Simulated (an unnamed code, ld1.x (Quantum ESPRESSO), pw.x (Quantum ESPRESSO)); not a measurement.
## What a changed setting does to a pw.x run (bcc Mg)

Potential: PAW, ld1.x (Quantum ESPRESSO) 7.5, PBE; core [Ne], reference 3s2 3p0; waves: 3s (bound): rcut 1.90, rcutus 2.35 bohr; 3s channel at 4.4 Ry: rcut 1.90, rcutus 2.35 bohr; 3p (bound, empty): rcut 3.20, rcutus 3.55 bohr; 3p channel at 1.4 Ry: rcut 3.20, rcutus 3.55 bohr; 3d channel at -0.1 Ry: rcut 2.45, rcutus 2.65 bohr; local part: all-electron potential smoothed inside 3.86 bohr (lloc = -1); core correction: Bessel-smoothed model core, default radius (core density twice the valence density); augmentation: PSQ, inside the norm-conserving radii.

The reference run (k-mesh 13³, cutoffs 40/320 Ry, Fermi–Dirac 0.01 Ry, mixing_beta 0.4, conv_thr 1e-9, no spin) gives 0.23 GPa at 22.870 Å³/atom, where all-electron LAPW gives 0.19 GPa. This run, with its own iteration cap, changes input_dft to pbee, a wrong or extreme entry chosen on purpose.

```
&control
  calculation='scf', prefix='x', pseudo_dir='./', outdir='./tmp', tstress=.true., disk_io='none'
/
&system
  ibrav=0, nat=1, ntyp=1, ecutwfc=40, ecutrho=320, nbnd=8,
  occupations='smearing', smearing='fd', degauss=0.01, input_dft='pbee'
/
&electrons
  conv_thr=1e-09, mixing_beta=0.4, electron_maxstep=70
/
ATOMIC_SPECIES
Mg 1.0 Mg.UPF
CELL_PARAMETERS angstrom
  -1.78814222 1.78814222 1.78814222
  1.78814222 -1.78814222 1.78814222
  1.78814222 1.78814222 -1.78814222
ATOMIC_POSITIONS crystal
Mg 0.0000 0.0000 0.0000
K_POINTS automatic
13 13 13 0 0 0
```

```bash
pw.x < Mg.scf.in > Mg.scf.out
```

How does the run end?

It converges in 6 iterations; the free energy moves by +424.89 eV/atom and the pressure by +42.04 GPa. The name is a misspelling that pw.x reads only in part, so most of exchange and correlation is missing and the result is not meaningful.

```
Exchange-correlation= PBEE
     Message from routine setup:
     using ibrav=0 with symmetry is DISCOURAGED, use correct ibrav instead
     lattice parameter (alat)  =       5.8528  a.u.
     unit-cell volume          =     154.3344 (a.u.)^3
     number of electrons       =         2.00
     number of Kohn-Sham states=            8
     kinetic-energy cutoff     =      40.0000  Ry
     charge density cutoff     =     320.0000  Ry
     scf convergence threshold =      1.0E-09
     Exchange-correlation= PBEE
     number of k points=    84  Fermi-Dirac smearing, width (Ry)=  0.0100
     iteration #  1     ecut=    40.00 Ry     beta= 0.40
     total energy              =      -2.39075458 Ry
     estimated scf accuracy    <       0.01200561 Ry
     iteration #  2     ecut=    40.00 Ry     beta= 0.40
     total energy              =      -2.38718232 Ry
     estimated scf accuracy    <       0.00372388 Ry
     iteration #  3     ecut=    40.00 Ry     beta= 0.40
     total energy              =      -2.38763397 Ry
     estimated scf accuracy    <       0.00000446 Ry
     iteration #  4     ecut=    40.00 Ry     beta= 0.40
     total energy              =      -2.38765021 Ry
     estimated scf accuracy    <       0.00000115 Ry
     iteration #  5     ecut=    40.00 Ry     beta= 0.40
     total energy              =      -2.38765035 Ry
     estimated scf accuracy    <       0.00000007 Ry
     iteration #  6     ecut=    40.00 Ry     beta= 0.40
     the Fermi energy is    12.5524 ev
!    total energy              =      -2.38765036 Ry
     estimated scf accuracy    <          1.2E-10 Ry
     smearing contrib. (-TS)   =      -0.00218803 Ry
     The total energy is F=E-TS. E is the sum of the following terms:
     one-electron contribution =       1.40348394 Ry
     hartree contribution      =       0.00689960 Ry
     xc contribution           =      -0.12333237 Ry
     ewald contribution        =      -2.15396671 Ry
     one-center paw contrib.   =      -1.51854679 Ry
     convergence has been achieved in   6 iterations
          total   stress  (Ry/bohr**3)                   (kbar)     P=      422.64
     Message from routine punch:
     Nothing written, as per user request (disk_io='none')
```

The run took about 5.2 s on one core of a shared host (Neoverse-V2, 96 threads, 742 GiB, load 38).
